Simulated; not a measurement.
**As started on a Se site in zincblende BeSe, 64 atoms, charge 0**

Theory: DFT, PBEsol, PAW, plane waves.

Command:

```sh
dft run in.yaml --threads 8 --pin off --max-ram 118750MiB --runs-dir r --events-out ev --progress --plain --backend cuda --devices 0,
```

The input less its lattice and atoms (starting moments on atoms near the defect: 1 μB in all):

```yaml
crystal:
  symmetry: { detect: false }
kpoints:
  mp_grid: { grid: [1, 1, 1], shift: [0.25, 0.25, 0.25] }
hamiltonian:
  xc: pbesol
magnetization:
  spin_polarized: true
scf:
  occupations: { method: fermi_dirac, width: 0.01 }
relax:
  f_tol: 0.03
  max_steps: 80
  escape_saddle: false
  adjacent_minimum: "off"
output:
  forces: true
  eigenvalues: true
  populations: true
```

Start:

```
Be Se As
1.0
    10.25764    0.00000    0.00000
     0.00000   10.25764    0.00000
     0.00000    0.00000   10.25764
Be Se As
32 31 1
Direct
  0.99730 0.00170 0.00546
  0.99954 0.00364 0.50105
  0.99782 0.49790 0.99864
  0.99892 0.49878 0.50011
  0.49789 0.99769 0.99776
  0.50054 0.99959 0.49651
  0.50052 0.49894 0.00140
  0.50025 0.50008 0.50123
  0.24840 0.24862 0.99918
  0.25390 0.24741 0.49998
  0.24869 0.75152 0.99990
  0.25234 0.75052 0.50351
  0.74837 0.25030 0.99658
  0.75308 0.24579 0.50040
  0.74821 0.75288 0.00144
  0.74708 0.75135 0.49803
  0.24811 0.00005 0.25114
  0.24802 0.00160 0.75028
  0.25068 0.49594 0.25060
  0.25135 0.49931 0.75010
  0.74804 0.00345 0.24987
  0.74689 0.99773 0.75291
  0.75274 0.49445 0.25106
  0.74921 0.50024 0.74922
  0.99823 0.24836 0.24901
  0.00043 0.25172 0.74901
  0.99932 0.74971 0.25151
  0.00043 0.74801 0.75030
  0.49997 0.25185 0.24964
  0.49803 0.25014 0.74985
  0.50063 0.75413 0.24487
  0.49920 0.75089 0.75134
  0.12846 0.12286 0.12257
  0.12331 0.12637 0.62388
  0.12655 0.62460 0.12842
  0.12462 0.62682 0.62552
  0.62506 0.12238 0.12312
  0.62369 0.12694 0.62358
  0.62651 0.62412 0.12640
  0.37288 0.37246 0.12520
  0.37395 0.37704 0.63060
  0.37589 0.87298 0.12259
  0.37560 0.87475 0.62860
  0.87813 0.37568 0.12809
  0.87479 0.37345 0.62522
  0.87597 0.87517 0.12542
  0.87300 0.87404 0.62428
  0.37531 0.12448 0.37513
  0.37628 0.12708 0.87621
  0.37080 0.62284 0.37428
  0.37459 0.62307 0.87373
  0.87353 0.12134 0.37379
  0.87151 0.12322 0.87530
  0.87700 0.62728 0.37536
  0.87623 0.63110 0.87064
  0.12467 0.37420 0.37253
  0.12794 0.37286 0.87619
  0.12377 0.87715 0.37196
  0.12768 0.87143 0.87435
  0.62265 0.37492 0.37467
  0.62351 0.37136 0.87813
  0.62717 0.87346 0.37787
  0.62122 0.87403 0.87384
  0.62242 0.62060 0.62239
```

Steps:

| step | energy less the first (eV) | largest force component (eV/Å) |
| --- | --- | --- |
| start | 0.000 | 0.734 |
| 1 | -0.413 | 0.219 |
| 2 | -0.481 | 0.040 |
| 3 | -0.483 | 0.024 |

A structure on the way, about -0.41 eV from the start:

```
Be Se As
1.0
    10.25764    0.00000    0.00000
     0.00000   10.25764    0.00000
     0.00000    0.00000   10.25764
Be Se As
32 31 1
Direct
  0.99828 0.99903 0.00373
  0.99873 0.00099 0.49997
  0.99989 0.49830 0.00169
  0.99892 0.50029 0.50029
  0.49914 0.99993 0.99983
  0.50007 0.00172 0.49841
  0.50089 0.49905 0.99894
  0.50199 0.49986 0.49901
  0.24854 0.24996 0.99943
  0.24964 0.24712 0.49988
  0.25019 0.75169 0.99829
  0.25068 0.74603 0.50069
  0.74826 0.24705 0.99813
  0.74985 0.24922 0.50180
  0.75052 0.74938 0.99912
  0.74502 0.75741 0.50104
  0.24620 0.99942 0.25106
  0.24873 0.99769 0.75004
  0.24852 0.50040 0.25050
  0.25326 0.49744 0.74855
  0.75024 0.00293 0.25070
  0.75091 0.99990 0.75174
  0.74912 0.49836 0.24915
  0.74875 0.50018 0.74892
  0.99857 0.25285 0.24961
  0.00132 0.24982 0.74842
  0.99820 0.74866 0.25315
  0.99863 0.74461 0.75227
  0.49851 0.25142 0.24951
  0.49894 0.25026 0.75046
  0.49894 0.74963 0.24711
  0.50272 0.75537 0.74773
  0.12419 0.12536 0.12461
  0.12451 0.12230 0.62476
  0.12496 0.62642 0.12479
  0.12511 0.62310 0.62668
  0.62434 0.12402 0.12715
  0.62481 0.12543 0.62639
  0.62524 0.62494 0.12323
  0.37338 0.37616 0.12528
  0.37516 0.37315 0.62396
  0.37536 0.87487 0.12498
  0.37457 0.87463 0.62232
  0.87304 0.37476 0.12467
  0.87640 0.37421 0.62535
  0.87455 0.87347 0.12622
  0.87648 0.87513 0.62701
  0.37375 0.12438 0.37458
  0.37417 0.12450 0.87484
  0.37449 0.62322 0.37362
  0.37874 0.62456 0.87117
  0.87464 0.12694 0.37522
  0.87699 0.12434 0.87582
  0.87083 0.62564 0.37858
  0.87645 0.62150 0.87659
  0.12508 0.37529 0.37579
  0.12510 0.37476 0.87518
  0.12468 0.87412 0.37631
  0.12390 0.87329 0.87508
  0.62523 0.37333 0.37319
  0.62674 0.37283 0.87699
  0.62287 0.87667 0.37353
  0.62547 0.87639 0.87567
  0.62547 0.61868 0.62303
```

End:

```xyz
64
Lattice="10.2576 0.0000 0.0000 0.0000 10.2576 0.0000 0.0000 0.0000 10.2576" Properties=species:S:1:pos:R:3 pbc="T T T"
Be    0.0003   10.2478    0.0020
Be   10.2530   10.2561    5.1299
Be   10.2538    5.1247    0.0017
Be   10.2415    5.1240    5.1380
Be    5.1277   10.2552   10.2574
Be    5.1205    0.0149    5.1168
Be    5.1350    5.1186   10.2536
Be    5.1188    5.1245    5.1299
Be    2.5619    2.5598   10.2544
Be    2.5513    2.5586    5.1270
Be    2.5688    7.6925   10.2476
Be    2.5602    7.6764    5.1196
Be    7.6909    2.5520    0.0083
Be    7.6863    2.5645    5.1277
Be    7.6944    7.6766   10.2546
Be    7.6396    7.7543    5.1669
Be    2.5577   10.2498    2.5607
Be    2.5586   10.2559    7.6932
Be    2.5568    5.1256    2.5626
Be    2.5645    5.1167    7.6788
Be    7.6886    0.0029    2.5588
Be    7.6972    0.0074    7.6941
Be    7.6786    5.1198    2.5726
Be    7.6728    5.1262    7.7076
Be   10.2514    2.5629    2.5659
Be    0.0004    2.5574    7.6975
Be   10.2425    7.6941    2.5735
Be   10.2456    7.6784    7.6933
Be    5.1234    2.5590    2.5551
Be    5.1238    2.5646    7.6907
Be    5.1189    7.6807    2.5665
Be    5.1489    7.7484    7.6745
Se    1.2821    1.2783    1.2841
Se    1.2824    1.2765    6.4102
Se    1.2807    6.4040    1.2839
Se    1.2797    6.4078    6.4132
Se    6.4084    1.2763    1.2845
Se    6.4100    1.2832    6.4136
Se    6.4096    6.4078    1.2860
Se    3.8423    3.8459    1.2798
Se    3.8338    3.8279    6.4066
Se    3.8477    8.9679    1.2778
Se    3.8475    8.9776    6.3958
Se    8.9751    3.8452    1.2905
Se    8.9803    3.8310    6.4200
Se    8.9737    8.9686    1.2868
Se    8.9804    8.9858    6.4193
Se    3.8358    1.2855    3.8394
Se    3.8465    1.2748    8.9755
Se    3.8345    6.4007    3.8373
Se    3.8779    6.3999    8.9438
Se    8.9747    1.2791    3.8483
Se    8.9841    1.2793    8.9862
Se    8.9423    6.4076    3.8780
Se    8.9837    6.3991    8.9882
Se    1.2732    3.8479    3.8489
Se    1.2864    3.8457    8.9787
Se    1.2779    8.9698    3.8500
Se    1.2862    8.9647    8.9720
Se    6.4038    3.8305    3.8401
Se    6.4146    3.8206    8.9959
Se    6.3995    8.9918    3.8361
Se    6.4232    8.9792    8.9793
As    6.4311    6.3287    6.3896
```

The calculation finished and met its thresholds.

Time: 10 s of wall time on one NVIDIA GB300 with 8 processor threads, on a host shared with other runs; peak host memory 2.1 GiB.

Q: How much energy did the relaxation gain, and which atom moved most?

A: 0.48 eV in 3 steps, from a start with small random displacements; atom 55 (Se) moved 0.09 Å, the median atom 0.03 Å (drift of the whole cell removed).

The moment started at 1 μB and ended at 1.0 μB; no other spin state is shown. The one k point has no symmetry partners, which can distort the end along one axis.
